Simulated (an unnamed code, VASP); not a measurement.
# Cross-check of Li32Cl31 (V_Cl (F centre)) between VASP and the unnamed code

Aim: how closely do two programs agree when they are given the same cell, functional and k mesh? The cell is taken from a series of runs on this material, whose earlier steps may have relaxed, scaled, displaced or heated it; both programs get it as it stands.

Method: plane waves, with VASP 6.6.1 beside it; LDA, in the unnamed code.

## 1. The structure

The cell holds 63 atoms: 32 Li and 31 Cl. Its edges and angles: a = 9.929 Å, b = 9.929 Å, c = 9.929 Å, α = 90.0°, β = 90.0°, γ = 90.0°. It derives from LiCl (LiCl (Fm-3m)). Nearest the centre at fractional (0.250, 0.500, 0.500): Li8 at 2.17 Å, Li15 at 2.18 Å, Li13 at 2.18 Å, Li29 at 2.18 Å, Li11 at 2.19 Å, Li16 at 2.19 Å, Cl40 at 3.51 Å, Cl45 at 3.52 Å. The cell carries charge −1.0.

## 2. The unnamed code: single point, LDA

The unnamed code runs on its default PAW (the set named soft_2) files.

A single point takes one fixed geometry, so differences don't come from the geometry; what else differs is listed under the comparison.

File input.yaml:

```yaml
crystal:
  lattice:
    - [9.92897872, 0.0, 0.0]
    - [0.0, 9.92897872, 0.0]
    - [0.0, 0.0, 9.92897872]
  atoms:
    - { symbol: Li, position: [0.00225307499, 0.00046403721, -0.00051784183] }
    - { symbol: Li, position: [0.00200262026, 0.25224042472, 0.25125637955] }
    - { symbol: Li, position: [0.25022861319, 0.00045466719, 0.25441101805] }
    - { symbol: Li, position: [0.25020980699, 0.25536897927, -0.00052266164] }
    - { symbol: Cl, position: [-0.00018807784, 0.00045995357, 0.24907089909] }
    - { symbol: Cl, position: [-0.00018922025, 0.25004987892, -0.00052524938] }
    - { symbol: Cl, position: [0.25021029247, 0.00046674962, -0.00052449927] }
    - { symbol: Cl, position: [0.25022045061, 0.24973840301, 0.24880127038] }
    - { symbol: Li, position: [0.00514797959, 0.0004836286, 0.49947491246] }
    - { symbol: Li, position: [0.00200237636, 0.25225034148, 0.7476975457] }
    - { symbol: Li, position: [0.25019755739, 0.00045879501, 0.74454113082] }
    - { symbol: Li, position: [0.25018779289, 0.28105973164, 0.49947239279] }
    - { symbol: Cl, position: [-0.00019886637, 0.00046079455, 0.74987874223] }
    - { symbol: Cl, position: [-0.00045339423, 0.24975314884, 0.49947326598] }
    - { symbol: Cl, position: [0.25021472146, 0.00028327961, 0.49947559765] }
    - { symbol: Cl, position: [0.25021432103, 0.24974190838, 0.75015097532] }
    - { symbol: Li, position: [0.00514837051, 0.50045941201, -0.00052247032] }
    - { symbol: Li, position: [0.00197344833, 0.74868962788, 0.25125476055] }
    - { symbol: Li, position: [0.25021649379, 0.50050224788, 0.27978302571] }
    - { symbol: Li, position: [0.2501957832, 0.74551228301, -0.00054280151] }
    - { symbol: Cl, position: [-0.00048803176, 0.50045932039, 0.24875368171] }
    - { symbol: Cl, position: [-0.00021010852, 0.75086126606, -0.00052260493] }
    - { symbol: Cl, position: [0.25021852757, 0.50043918977, -0.00050763966] }
    - { symbol: Cl, position: [0.25020423386, 0.75115402276, 0.24872695845] }
    - { symbol: Li, position: [0.0305471143, 0.50052647205, 0.49946019405] }
    - { symbol: Li, position: [0.00195088334, 0.7486997614, 0.74771653019] }
    - { symbol: Li, position: [0.25018324832, 0.50050488113, 0.71911436715] }
    - { symbol: Li, position: [0.25020675688, 0.72028061364, 0.49945677193] }
    - { symbol: Cl, position: [-0.00049450064, 0.50046182013, 0.75019587266] }
    - { symbol: Cl, position: [-0.00052734722, 0.75117206201, 0.49947505881] }
    - { symbol: Cl, position: [0.25019014061, 0.75114841951, 0.75021228475] }
    - { symbol: Li, position: [0.49816818107, 0.00042605755, -0.00050373757] }
    - { symbol: Li, position: [0.49844181379, 0.25220848177, 0.25125903161] }
    - { symbol: Li, position: [0.7502295217, 0.00043628838, 0.25148646929] }
    - { symbol: Li, position: [0.75020328312, 0.25247235751, -0.00056747203] }
    - { symbol: Cl, position: [0.50062369559, 0.00042788913, 0.24907652782] }
    - { symbol: Cl, position: [0.50061084997, 0.2500247008, -0.00052543606] }
    - { symbol: Cl, position: [0.75020968822, 0.00043824055, -0.00054445318] }
    - { symbol: Cl, position: [0.75021910295, 0.25003290494, 0.24905612351] }
    - { symbol: Li, position: [0.49527646889, 0.00043921956, 0.4994925517] }
    - { symbol: Li, position: [0.498435734, 0.25218118453, 0.74768036365] }
    - { symbol: Li, position: [0.75019888279, 0.00042905744, 0.7474070998] }
    - { symbol: Li, position: [0.75020635583, 0.25536520777, 0.49943801911] }
    - { symbol: Cl, position: [0.50060438897, 0.00041739357, 0.74988366808] }
    - { symbol: Cl, position: [0.5008802967, 0.24973705877, 0.49947109154] }
    - { symbol: Cl, position: [0.75020290029, 0.000456659, 0.49945556291] }
    - { symbol: Cl, position: [0.75021290406, 0.25003120305, 0.74984751582] }
    - { symbol: Li, position: [0.49529006161, 0.50042696299, -0.00050171626] }
    - { symbol: Li, position: [0.49844151499, 0.7486503493, 0.25125145951] }
    - { symbol: Li, position: [0.75021498254, 0.50043493336, 0.25438667286] }
    - { symbol: Li, position: [0.75019225133, 0.7483881046, -0.0005587034] }
    - { symbol: Cl, position: [0.50092270882, 0.50043668905, 0.2487822811] }
    - { symbol: Cl, position: [0.5006100377, 0.75083272199, -0.00052342168] }
    - { symbol: Cl, position: [0.75020632747, 0.50042954329, -0.00053865622] }
    - { symbol: Cl, position: [0.75020976613, 0.7508411832, 0.24904956567] }
    - { symbol: Li, position: [0.46974877896, 0.50049024341, 0.49950369502] }
    - { symbol: Li, position: [0.49841352209, 0.74862124764, 0.74770444187] }
    - { symbol: Li, position: [0.75020313322, 0.50042459559, 0.74451444974] }
    - { symbol: Li, position: [0.75020733412, 0.74549006334, 0.499447174] }
    - { symbol: Cl, position: [0.5009058328, 0.50042669905, 0.7501798603] }
    - { symbol: Cl, position: [0.50093505813, 0.751114964, 0.49947302507] }
    - { symbol: Cl, position: [0.75026015274, 0.50043079838, 0.49945868218] }
    - { symbol: Cl, position: [0.75019763428, 0.75083542145, 0.74986104727] }
  host:
    repeats: [2, 2, 2]
    atoms:
      - { symbol: Li, position: [0.0, 0.0, 0.0] }
      - { symbol: Li, position: [0.0, 0.5, 0.5] }
      # ... 6 more atoms of the perfect host
total_charge: -1
basis:
  ecutwfc: 420
  xc_grid: 2
hamiltonian:
  xc: lda
kpoints:
  mp_grid: { grid: [1, 1, 1] }
scf:
  occupations: { method: fermi_dirac, width: 0.01 }
  max_iter: 60
  n_extra_bands: 138
output:
  optics:
    e_range: [0.0, 8.0]
    de: 0.025
    sigma: 0.15
    kdotp_interpolation: "off"
    nscf_kmesh: { grid: [2, 2, 2] }
checkpoint:
  read: "../qm1.relax_smeared.run"
```

Run with:

```sh
$ dft run input.yaml --threads 4 --pin off --max-ram 7536MiB --backend cpu --events-out ev --progress --plain --runs-dir out
```

Numbers of over 12 decimals in the logs are rounded to 6 here.

Output:

```text
scf.n_extra_bands = 138 over 157 filled bands (N_el = 314.0): the run solves 295 bands
Engine: dft, aarch64-unknown-linux-gnu
Pseudopotentials: kind: paw
Pseudopotential: Li, paw, valence charge 3, recommended cutoff 420 eV (normal), Li.paw
Pseudopotential: Cl, paw, valence charge 7, recommended cutoff 420 eV (normal), Cl.paw
Functional definition: SPW92
  exchange = slater_x
  correlation = pw_c
Crystal: 63 atoms, lattice volume = 978.845 Å³
Basis set: ecut = 420 eV, 19213 PW (Γ), exchange–correlation on 144×144×144 points (8 copies of the dense FFT grid, shifted against one another)
Bands: 295, of which v1, the nominal top of the filled ones, is band 157 counted from 1 (156 counted from 0)
Symmetry: 1 space group operations
Space group: P1 (ITA 1), of the structure as read, at distance tolerance 9.9e-5 Å
k-points: 1
Non-local potential: Li, projectors of the file, l = 0: 3, l = 1: 2, l = 2: 1
Non-local potential: Cl, projectors of the file, l = 0: 2, l = 1: 2, l = 2: 2
PAW form: soft (Blöchl's): semilocal exchange-correlation on the pseudo side does not see the compensation charge
PAW frozen core: Cl, regenerated for the run's functional, and the local potential with it (the file was generated under x = pbe(κ = 0.804, μ = 0.219515), c = pbe(β = 0.066725))
PAW one-centre angular grid: Li, 110 points (default); XC on 64 Gauss nodes
PAW one-centre angular grid: Cl, 110 points (default); XC on 64 Gauss nodes
Initial density: read from a saved state, or passed on in memory by an earlier SCF of this step, an earlier step, the calling program or the single point that the run made first
Initial wavefunctions: those read from a saved state, or passed on in memory by an earlier step or the calling program
Functional: x = slater, c = lda
iter 1 solved again at ethr=3.94e-12 eV; its pass at ethr=3.10e-3 eV (dr2=1.24e-8 eV) is discarded
SCF iter   1: F=—  HF=-38927.149280 eV  |F-HF|=—  |Δ(HF+E_count)|=         —  Δρ=1.01e-6  dr2=1.23e-8  ethr=3.94e-12  ⟨swp⟩=18.0  Hψ=2581  notcnv=0  defer=8
preconditioner: auto → Resta (q_TF=auto, 2.257 Å⁻¹)  ε∞=2.7  [insulator: Δε(μ)=2.207 eV  Ē_g=14.560 eV  σ=0.010 eV  W_gap=1.00  n_scr=178 (ndim 8)  ℏωp=18.8 eV  f_vac=0.000  D(μ)=0.00/eV (n_scr^D=0)  ε∞_Penn≈2.7]
SCF iter   2: F=—  HF=-38927.149280 eV  |F-HF|=—  |Δ(HF+E_count)|=   1.48e-9  Δρ=4.53e-7  dr2=2.09e-9  ethr=3.90e-12  ⟨swp⟩=4.0  Hψ=319  notcnv=0  defer=6
SCF iter   3: F=—  HF=-38927.149280 eV  |F-HF|=—  |Δ(HF+E_count)|=  3.42e-10  Δρ=1.57e-7  dr2=2.91e-10  ethr=1.00e-12  ⟨swp⟩=2.0  Hψ=341  notcnv=0  defer=6
SCF iter   4: F=—  HF=-38927.149280 eV  |F-HF|=—  |Δ(HF+E_count)|=  5.82e-11  Δρ=3.11e-8  dr2=1.06e-11  ethr=1.00e-12  ⟨swp⟩=1.0  Hψ=161  notcnv=0  defer=6
SCF iter   5: F=-38927.149280 eV  HF=-38927.149280 eV  |F-HF|=1.46e-11  |Δ(HF+E_count)|=    0.00e0  Δρ=7.82e-9  dr2=2.70e-13  ethr=1.00e-12  ⟨swp⟩=14.0  Hψ=1138  notcnv=0
SCF 1 converged in 5 iterations: F = -38927.149280 eV  dr2 = 2.70e-13
  greatest PAW one-centre occupation: 1.000 electrons in one spin orbital (limit 2), on the Li atom at site 19 (counted from 0), in its partial waves of l = 0
NSCF: frozen V_eff on 8 k-points
SCF converged after 5 iterations
Free energy (F): -38927.149280 eV
Harris-Foulkes:  -38927.149280 eV  (|F-HF|=1.46e-11)
Internal energy: -38927.149280 eV  (E = F + TS)
E sigma→0 (E₀):  -38927.149280 eV
Fermi energy:    7.585002 eV
--- Per-component energies (eV) ---
  E_band       = -3104.052245
  E_kinetic    = 5750.783577
  E_local      = -9851.505926  (includes V_loc(G=0)·N_el)
  E_nonlocal   = -115.596740
  E_hartree    = 2842.427162
  E_xc         = -3660.787403
  E_vxc        = -4257.297521  (∫ρ·V_xc dr)
  E_paw        = -19978.995772  (= ΣΔE_a)
  E_vpaw       = -315.293520  (= ΣTr[D̂ρ^β])
  E_aug_tail   = 0.003568  (compensation charges beyond the density's cutoff)
  E_ewald      = -13919.382990
  E_core_change = 5.905244  (= ΣΔE_core)
  E_smearing   = -0.000000  (= −TS)
  E_closure    = 0.000000  (closes the sum)
  E_deformation_potential = -12.326512  (in the stress; not in F)
  Σ components = -38927.149280   (vs F -38927.149280, Δ=0.00e0)
--- Band table (eV) ---
  k-point 0: bands = [... 153 lower, 2.2060, 2.2060, 2.2061, 6.4872, 8.6942, 8.6942, 8.6942, 8.7149, ... 134 higher]
```

Elapsed: 3.9 min, on 4 threads of Arm Neoverse V1, shared host; peak memory 4.9 GiB.

Reading the cycles: dr2 is the Hartree energy of the density residual (eV), the measure of convergence; HF is the Harris–Foulkes estimate of the energy, which meets the free energy F at convergence.

## 3. VASP: single point, LDA

The same cell, functional (in two slightly different forms), mesh and smearing now go to VASP, with its own data sets.

Lines of VASP's logs that name or quote its potential files are left out.

File INCAR:

```
ALGO = Normal
EDIFF = 1E-7
ENCUT = 520
ISIF = 2
ISMEAR = -1
LASPH = T
LCHARG = T
LELF = T
LREAL = Auto
LVHAR = T
LWAVE = F
NBANDS = 194
NELECT = 314.0
NELM = 60
PREC = Accurate
SIGMA = 0.01
```

File POSCAR:

```
Li32Cl31
1.0
    9.9289787200      0.0000000000      0.0000000000
    0.0000000000      9.9289787200      0.0000000000
    0.0000000000      0.0000000000      9.9289787200
Li Cl
32 31
Direct
    0.0022530750      0.0004640372     -0.0005178418
    0.0020026203      0.2522404247      0.2512563796
    0.2502286132      0.0004546672      0.2544110180
    0.2502098070      0.2553689793     -0.0005226616
    0.0051479796      0.0004836286      0.4994749125
    0.0020023764      0.2522503415      0.7476975457
    0.2501975574      0.0004587950      0.7445411308
    0.2501877929      0.2810597316      0.4994723928
    0.0051483705      0.5004594120     -0.0005224703
    0.0019734483      0.7486896279      0.2512547606
    0.2502164938      0.5005022479      0.2797830257
    0.2501957832      0.7455122830     -0.0005428015
    0.0305471143      0.5005264720      0.4994601940
    0.0019508833      0.7486997614      0.7477165302
    0.2501832483      0.5005048811      0.7191143672
    0.2502067569      0.7202806136      0.4994567719
    0.4981681811      0.0004260576     -0.0005037376
    0.4984418138      0.2522084818      0.2512590316
    0.7502295217      0.0004362884      0.2514864693
    0.7502032831      0.2524723575     -0.0005674720
    0.4952764689      0.0004392196      0.4994925517
    0.4984357340      0.2521811845      0.7476803636
    0.7501988828      0.0004290574      0.7474070998
    0.7502063558      0.2553652078      0.4994380191
    0.4952900616      0.5004269630     -0.0005017163
    0.4984415150      0.7486503493      0.2512514595
    0.7502149825      0.5004349334      0.2543866729
    0.7501922513      0.7483881046     -0.0005587034
    0.4697487790      0.5004902434      0.4995036950
    0.4984135221      0.7486212476      0.7477044419
    0.7502031332      0.5004245956      0.7445144497
    0.7502073341      0.7454900633      0.4994471740
   -0.0001880778      0.0004599536      0.2490708991
   -0.0001892203      0.2500498789     -0.0005252494
    0.2502102925      0.0004667496     -0.0005244993
    0.2502204506      0.2497384030      0.2488012704
   -0.0001988664      0.0004607946      0.7498787422
   -0.0004533942      0.2497531488      0.4994732660
    0.2502147215      0.0002832796      0.4994755976
    0.2502143210      0.2497419084      0.7501509753
   -0.0004880318      0.5004593204      0.2487536817
   -0.0002101085      0.7508612661     -0.0005226049
    0.2502185276      0.5004391898     -0.0005076397
    0.2502042339      0.7511540228      0.2487269584
   -0.0004945006      0.5004618201      0.7501958727
   -0.0005273472      0.7511720620      0.4994750588
    0.2501901406      0.7511484195      0.7502122848
    0.5006236956      0.0004278891      0.2490765278
    0.5006108500      0.2500247008     -0.0005254361
    0.7502096882      0.0004382406     -0.0005444532
    0.7502191030      0.2500329049      0.2490561235
    0.5006043890      0.0004173936      0.7498836681
    0.5008802967      0.2497370588      0.4994710915
    0.7502029003      0.0004566590      0.4994555629
    0.7502129041      0.2500312030      0.7498475158
    0.5009227088      0.5004366891      0.2487822811
    0.5006100377      0.7508327220     -0.0005234217
    0.7502063275      0.5004295433     -0.0005386562
    0.7502097661      0.7508411832      0.2490495657
    0.5009058328      0.5004266990      0.7501798603
    0.5009350581      0.7511149640      0.4994730251
    0.7502601527      0.5004307984      0.4994586822
    0.7501976343      0.7508354214      0.7498610473
```

File KPOINTS:

```
k-points
0
Gamma
  1 1 1
```

Potentials, in the order of the species: Li_sv and Cl (LDA family, release 64).

Run with:

```sh
$ mpirun -np 1 vasp_gam > vasp.out
```

Output:

```text
[banner, memory and clock lines left out]
POSCAR found type information on POSCAR LiCl
[...]
LDA part: xc-table for (Slater(with rela. corr.)+CA(PZ))
 , standard interpolation
 POSCAR, INCAR and KPOINTS ok, starting setup
[...]
entering main loop
N       E                     dE             d eps       ncg     rms          rms(c)
DAV:   1     0.394147434137E+04    0.39415E+04   -0.15107E+05   404   0.172E+03
DAV:   2     0.331947408943E+03   -0.36095E+04   -0.34281E+04   516   0.451E+02
DAV:   3    -0.193997301850E+03   -0.52594E+03   -0.52253E+03   510   0.159E+02
DAV:   4    -0.241581105160E+03   -0.47584E+02   -0.47392E+02   632   0.484E+01
[...]
DAV:  14    -0.245874963433E+03    0.27211E-05   -0.19891E-05   572   0.879E-03    0.772E-03
DAV:  15    -0.245874962988E+03    0.44423E-06   -0.27614E-06   464   0.426E-03    0.183E-03
DAV:  16    -0.245874962981E+03    0.69194E-08   -0.59265E-07   512   0.177E-03
   1 F= -.24587496E+03 E0= -.24587496E+03  d E =-.939299E-15
[... lines that VASP prints between these steps are left out ...]
```

Hardware: 1 MPI rank of an x86-64 processor (model not recorded), shared host.

OUTCAR, selected parts (step 3):

```text
 POSITION                                       TOTAL-FORCE (eV/Angst)
 -----------------------------------------------------------------------------------
      0.02237      0.00461      9.92384        -0.001202     -0.000607      0.000371
      0.01988      2.50449      2.49472        -0.001171     -0.001391     -0.001347
      2.48451      0.00451      2.52604        -0.000479     -0.000561     -0.000827
      2.48433      2.53555      9.92379        -0.000445      0.001644      0.000723
      0.05111      0.00480      4.95928         0.001829     -0.001122      0.000953
      0.01988      2.50459      7.42387        -0.000754     -0.000656      0.000575
      2.48421      0.00456      7.39253        -0.000337     -0.000848     -0.001877
      2.48411      2.79064      4.95925        -0.001277      0.003967      0.002297
      0.05112      4.96905      9.92379         0.001743     -0.001125      0.000909
      0.01959      7.43372      2.49470        -0.001530      0.002255     -0.001980
      2.48439      4.96948      2.77796        -0.001181     -0.000734      0.006527
      2.48419      7.40218      9.92359        -0.000507      0.000785      0.000660
      0.30330      4.96972      4.95913         0.006787     -0.000778      0.000910
      0.01937      7.43382      7.42406        -0.000949      0.001028      0.001116
[...]
-----------------------------------------------------------------------------------
    total drift:                               -0.000496      0.004843     -0.008198

  FREE ENERGIE OF THE ION-ELECTRON SYSTEM (eV)
  ---------------------------------------------------
  free  energy   TOTEN  =      -245.8749629814 eV

  energy  without entropy=     -245.8749629814  energy(sigma->0) =     -245.87496298
```

The cell is charged against a uniform background.

The run ends at a pressure of 1.39 GPa, with forces up to 0.0069 eV/Å.

## 4. Comparison

Known differences besides the potentials themselves: the two LDA forms differ slightly; the cutoff is 420 eV in the unnamed code and 520 eV in VASP (PREC = Accurate, projectors in real space); VASP's log shows a relativistic correction to its local exchange, the unnamed code's none. Total energies have different zeros and are not compared.

The two programs side by side:

| quantity | unnamed code | VASP | difference |
| --- | --- | --- | --- |
| gap on the k mesh (eV) | 2.207 | 2.222 | -0.015 |

A gap on the mesh is an upper bound, since the band edges may lie between its points. The cell carries a charge of -1 e against a uniform background, so its pressure also hangs on how the neutralising background is counted, and in a defect's cell a gap may be the spacing between its levels.

## 5. Results

| Quantity | Value |
| --- | --- |
| difference in gap on the k mesh (single point, LDA) | -0.015 eV |

**Reading.** The difference in gap on the k mesh is -0.015 eV (single point, LDA), within the 0.08 eV picked in this series as the mark of a large difference. Such differences can come from data sets, numerical settings and the points named under the comparisons, not from the functional's error against experiment.

[Lines on the potential files, build, host, timing and source positions are cut from VASP's logs without a mark.]

[Logs are printed without paths, hosts, clocks, repeated set-up lines and the standing remarks that a program may print on its own settings, such as how far it seeks lower states.]

[Hosts, paths, dates, database ids (printed as entryN), source tags and the programs' standing remarks are cut or masked in the printed files.]

[VASP runs that did not converge can be left out without a line of their own.]
